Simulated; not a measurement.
**Surface calculation: zincblende GaP (110), 3 layers**

The slab is cut from the zincblende crystal, which needn't be the stable phase, as relaxed on PAW files (20.25 Å³/atom), with 16 Å of vacuum and a dipole correction:

```yaml
crystal:
  lattice:
    - [3.85450, 0.00000, 0.00000]
    - [0.00000, 5.45109, 0.00000]
    - [0.00000, 0.00000, 19.85450]
  atoms:
    - { symbol: Ga, position: [0.25000, 0.12500, 0.40293] }
    - { symbol: P, position: [0.75000, 0.87500, 0.40293] }
    - { symbol: Ga, position: [0.75000, 0.62500, 0.50000] }
    - { symbol: P, position: [0.25000, 0.37500, 0.50000] }
    - { symbol: Ga, position: [0.25000, 0.12500, 0.59707] }
    - { symbol: P, position: [0.75000, 0.87500, 0.59707] }
```

Computed with an electronic-structure code; functional r²SCAN, scalar-relativistic. Settings: a Γ-centred 7×5×1 k mesh, Fermi–Dirac smearing of 0.02 eV, no spin polarisation. Methods: LAPW: all electrons, basis error target 1 meV/atom; PAW: frozen-core files, cutoff 500 eV.

The bulk energy comes from a cell in the slab's orientation on a 7×5×7 mesh. The surface energy is (E(slab) − N·E(bulk))/2A at zero smearing, the mean of both faces; thin slabs carry quantum-size effects.

The PAW files were made under PBE.

Q: As cut, the LAPW slab lies 3.908 eV above 6 atoms of bulk. What surface energy is that?

A: Over two faces of 21.01 Å² it is 93.0 meV/Å², and times 16.02 J/m² per eV/Å² that gives γ = 1.490 J/m².

Q: What do relaxation and the other method give?

A: 

| method | γ as cut (J/m²) | γ relaxed (J/m²) |
| --- | --- | --- |
| LAPW | 1.490 | 0.965 |
| PAW | 1.492 | 0.968 |

Q: How do the spacings between the planes relax?

A: From the bottom face up: d12 -3.6 % of 1.927 Å, d23 -3.6 % of 1.927 Å. The outer plane rumples by 0.536 Å.

Q: Where do the band edges lie?

A: On the k mesh: gap 0.84 eV, valence top 5.64 eV below the vacuum level.

Q: A field of 0.2 V/Å is applied along the normal, atoms held. What follows?

A: LAPW finds an induced dipole of 0.1381 e·Å a cell (PAW 0.1378), that is 5.95 Å for 4πα over the area, against 4.25 Å between the outer atoms.

Q: A 2p core hole is made on one atom of each kind in every 1×1 cell (PAW hole dataset, neutral cell, valence without spin). What does it cost by layer?

A: layer 1 1128.68 eV, layer 2 1128.75 eV, layer 3 1128.68 eV. Shifts between layers mean more than the absolute values, and a whole layer of holes screens otherwise than one hole.

Timing: 9 timed runs behind this (inputs of 4 to 6 atoms) took 2.9 s to 2.2 min of wall time each (median 53 s), on 2 threads of Intel Xeon 6975P-C (Granite Rapids). Launch command: `dft run input.yaml --threads 2 --pin off --max-ram 4096MiB --backend cpu --events-out ev --progress --plain --runs-dir out`. The hosts were shared, and the program was a development build.
